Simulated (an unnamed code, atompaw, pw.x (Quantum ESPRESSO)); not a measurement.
# Equation-of-state test of one PAW (atompaw) potential (Mn)

- Element: manganese (Mn)
- Generator: atompaw 4.2.0.5
- Type: PAW
- Functional: PBEsol
- Relativity: scalar-relativistic
- Frozen core: [Ar]
- Valence charge: 7
- Reference configuration: 3d5 4s2 4p0
- Partial waves: 4s (bound): rc 3.00 bohr; 4s channel at 2.15 Ry: rc 3.00 bohr; 4p (bound, empty): rc 3.00 bohr; 4p channel at 0.4 Ry: rc 3.00 bohr; 3d (bound): rc 2.10 bohr; 3d channel at 3.95 Ry: rc 2.10 bohr
- Local potential: bessel scheme, radius 2.70 bohr
- Core correction: smooth core density matched at 2.25 bohr
- Augmentation charge: besselshape compensation charge, radius 2.55 bohr; PAW radius 3.00 bohr; waves and projectors: custom rrkj vanderbiltortho

Atomic tests: cutoffs needed: 21 Ry and 35 Ry (the cutoffs (Ry, on a coarse ladder) from which the occupation-weighted sum of valence levels, in a spherical-Bessel basis at the reference potential, stays within 10 and 1 mRy of its value at 400 Ry); ghost test: no extra level below or beside the all-electron valence levels (s, p, d, f tested) (spherical-Bessel basis up to 400 Ry, 20 bohr box); lowest eigenvalue of the overlap operator: 0.68 (s channel).

Crystal test: bcc Mn in pw.x 7.5, no spin, 17³ k-points, Fermi–Dirac smearing 0.01 Ry, cutoffs 45/450 Ry. The reference is all-electron LAPW (unnamed code) with the same functional, mesh and smearing; V0 and B0 come from Birch–Murnaghan fits to the pressures at five volumes. Errors are pseudo minus all-electron; Δ is the rms difference of the E(V) curves that follow from these fits, minima aligned, over ±6 % about the mean V0. Mesh and smearing are coarse, so the numbers serve the comparison and aren't converged zero-temperature values; the lattice is a test structure that the element need not adopt. Spin polarisation and strong correlation are left out, which matters for this element.

```
V (Å³/atom)  P all-electron (GPa)  P pseudo (GPa)
      9.888                 18.00          122.77
     10.148                  8.65          104.91
     10.408                  0.50           89.22
     10.668                 -6.62           75.39
     10.928                -12.82           63.14
```

All-electron: a0 = 2.752 Å (V0 = 10.43 Å³/atom), B0 = 302.1 GPa.

Pseudopotential: mean pressure error (GPa): +89.54. The pressure does not cross zero within the volumes sampled, so no fit is given. The largest radius (3.00 bohr) exceeds half the bond length (2.25 bohr), so the spheres overlap, which is one possible source of error among others. This is a poor potential for the solid.

Task: At the middle volume, how do free energy and pressure move when the wave cutoff is lowered (ecutrho held at 450 Ry)?

Result:

| cutoff (Ry) | shift of F (meV/atom) | shift of P (GPa) |
| --- | --- | --- |
| 20 | +387.0 | -39.39 |
| 27 | +102.6 | -0.24 |
| 36 | +9.8 | -1.14 |

The run at the middle volume (165 k-points, 8 iterations) took about 21 s on one core of a shared host (Intel(R) Xeon(R) Platinum 8488C, 96 threads, 372 GiB, load 40).
